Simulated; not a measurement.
**LaP (zincblende): other levels of theory at one geometry**

The task here is to estimate one member of a computed series from the others.

Method: DFT at several levels, plane waves, PAW.

2 further runs of the same task are left out: 2 that didn't finish.

## Starting point

It takes space group F-43m (No. 216, cubic). The conventional cell has a = 6.628 Å, b = 6.628 Å, c = 6.628 Å, α = 90.00°, β = 90.00°, γ = 90.00°. La (site symmetry -43m) is surrounded by 4 P at 2.87 Å. P (site symmetry -43m) has 4 La at 2.87 Å as nearest neighbours.

As a file:

```xyz
2
Lattice="0.0000 3.3138 3.3138 3.3138 0.0000 3.3138 3.3138 3.3138 0.0000" Properties=species:S:1:pos:R:3 pbc="T T T"
La    0.0000    0.0000    0.0000
P     1.6569    1.6569    1.6569
```

This cell comes from an earlier session at PBE: 36.389 Å³/atom at -0.06 GPa, on a 10×10×10 mesh, mesh gap 1.53 eV.

Levels to run: PBE+SOC; r²SCAN; PBEsol; LDA; HSE06. Hardware: 2 threads of Arm Neoverse V2, shared host.

The first run:

The input, input.yaml:

```yaml
crystal:
  lattice:
    - [0.0, 3.3137789163, 3.3137789163]
    - [3.3137789163, 0.0, 3.3137789163]
    - [3.3137789163, 3.3137789163, 0.0]
  atoms:
    - { symbol: La, position: [0.0, 0.0, 0.0] }
    - { symbol: P, position: [0.25, 0.25, 0.25] }
basis:
  ecutwfc: 420
  ecutrho_ratio: 4
kpoints:
  mp_grid: { grid: [10, 10, 10] }
hamiltonian:
  xc: pbe
scf:
  occupations: { method: gaussian, width: 0.05 }
output:
  forces: true
  stress: true
  eigenvalues: true
  populations: true
  hubbard: { sites: [{ species: La, l: f }] }
  dos: { projected: true, de: 0.02 }
  write_density: true
  write_potential: true
  elf: true
  volumetric_format: npy
magnetization:
  noncollinear: true
  spin_orbit: true
```

Started as:

```bash
$ dft run input.yaml --threads 2 --pin off --max-ram 2662MiB --backend cpu --events-out ev --progress --plain --runs-dir out
```

Steps of the session up to this table: PBE+SOC; r²SCAN; PBEsol; LDA; HSE06.

One of the session's tables, all rows but one given; the rest of the session is left out.

| level | gap on the mesh (eV) | pressure (GPa) |
| --- | --- | --- |
| PBE | 1.53 | -0.1 |
| LDA | 1.39 | -2.7 |
| PBEsol | ? | ? |
| PBE+SOC | 1.45 | -0.1 |
| r²SCAN | 1.75 | 0.1 |
| HSE06 | 2.11 | -0.2 |

Estimate the missing values for PBEsol.

As computed: gap on the mesh (eV): 1.44; pressure (GPa): -1.7. In the column «gap on the mesh (eV)» it lies between LDA (1.39) and PBE+SOC (1.45).

The pressure runs from -2.7 GPa (LDA) to 0.1 GPa (r²SCAN); a negative pressure means that level wants a smaller cell, a positive one a larger cell. The gap is widest with HSE06 (2.11 eV) and narrowest with LDA (1.39 eV). Total energies of different levels have different zeros and can't be compared.

Caveats from the session: Warnings in the runs' records: stress scf threshold loose, stress exchange threshold loose.

Wall times with 2 atoms in the input: LDA single point, 2.5 s; PBEsol single point, 2.6 s; r2SCAN single point, 6.6 s; HSE06 single point, 13 s; PBE single point with spin-orbit coupling, 13 s; PBE single point, 15 s. They ran on 2 threads of Arm Neoverse V2. The times give a sense of scale, and aren't a controlled comparison. The machines were shared, so the times are rough. The program was a development build.
